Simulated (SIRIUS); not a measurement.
## MnO: equation of state with PBE

MnO:

```
Mn O
1.0
     2.67239    0.00000    0.00000
     0.00000    2.67239    0.00000
     0.00000    0.00000    2.67239
Mn O
1 1
Direct
  0.00000 0.00000 0.00000
  0.50000 0.50000 0.50000
```

Measurements of this composition are mostly on another form, of space group No. 225.

```
Program             : SIRIUS 7.12.0
Task                : equation of state
Functional          : PBE
Potentials or basis : all-electron FP-LAPW
Cutoff              : 276 eV
Basis               : apw+lo standard
k mesh              : 10 × 10 × 10
Occupations         : fermi-dirac, width 0.05 eV
Spin                : collinear spin, ferromagnetic start
Starting moments    : [4.0, 0.0] μB
```

The equilibrium volume is outside the volumes run.

Energy against volume, from the lowest point:
```
volume (Å³/atom)  energy (meV/atom)
           8.970              32.37
           9.161              24.75
           9.352              20.54
           9.543              14.93
           9.734               9.60
           9.924               4.95
          10.115               0.00
```

All runs of the series together: 13 min on 1 thread of Arm Neoverse V2 (shared host).

Caveat: the minimum lies near or beyond the end of the volumes run.
